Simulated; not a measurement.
# MnHg with and without relativity

```yaml
crystal:
  lattice:
    - [3.32368, 0.00000, 0.00000]
    - [0.00000, 3.32368, 0.00000]
    - [0.00000, 0.00000, 3.32368]
  atoms:
    - { symbol: Mn, position: [0.50000, 0.50000, 0.50000] }
    - { symbol: Hg, position: [0.00000, 0.00000, 0.00000] }
```

The cell comes from a relaxation on PAW files under the same functional, begun from a database entry that needn't be the ground state.

All-electron LAPW under PBE, with a Γ-centred 12×12×12 k mesh, Fermi–Dirac smearing of 0.05 eV, spin-polarised from start moments Mn1 4 μB. The basis error target is 0.5 meV/atom. The same cell is solved at each level of relativity (Schrödinger's equation, the scalar-relativistic one), and each level may then relax the cell.

The elements are taken as Hg alpha-Hg, Mn AFM fct, each relaxed on PAW files under the same functional and computed by the same method as the compound; zero-point and thermal terms are left out. Formation energies keep the scalar-relativistic cells of compound and elements, so at the other levels neither side is at rest.

Antiferromagnetic order, which Cr and Mn prefer near zero pressure, wasn't tried. The magnetic state is the one reached from the start moments; other orders weren't searched.

Spin–orbit coupling wasn't run.

| level | P at the cell (GPa) | gap (eV) | ΔE(formation) at the fixed cells (eV/atom) | relaxed V (Å³/atom) |
| --- | --- | --- | --- | --- |
| scalar-relativistic | 0.01 | 0.00 | 0.327 | 18.36 |
| non-relativistic | 8.84 | 0.00 | ? | ? |

(1) Fill in "relaxed V (Å³/atom)" for the row "non-relativistic".

(2) Fill in "ΔE(formation) at the fixed cells (eV/atom)" for the row "non-relativistic".

(3) Does scalar relativity shrink or swell this crystal?

(4) How do the Löwdin populations move when relativity is switched off?

Answers

(1) 20.54.

(2) 0.317.

(3) It shrinks it by 10.6 % in volume against the non-relativistic cell.

(4) Mn 3d 5.72 → 5.86, Hg 6s 1.47 → 1.31, Hg 5d 9.90 → 9.93 electrons an atom. The projections hold only the shells that the free atoms fill, so charge of other character is partly counted to these shells and partly left out.

Timing: 4 timed runs behind this (inputs of 2 atoms) took 65 s to 4.2 min of wall time each, on one thread of Intel Xeon Platinum 8488C (Sapphire Rapids). Launch command: `dft run input.yaml --threads 1 --pin off --max-ram 3072MiB --backend cpu --events-out ev --progress --plain --runs-dir out`. The hosts were shared, so the times are rough. The program was a development build.
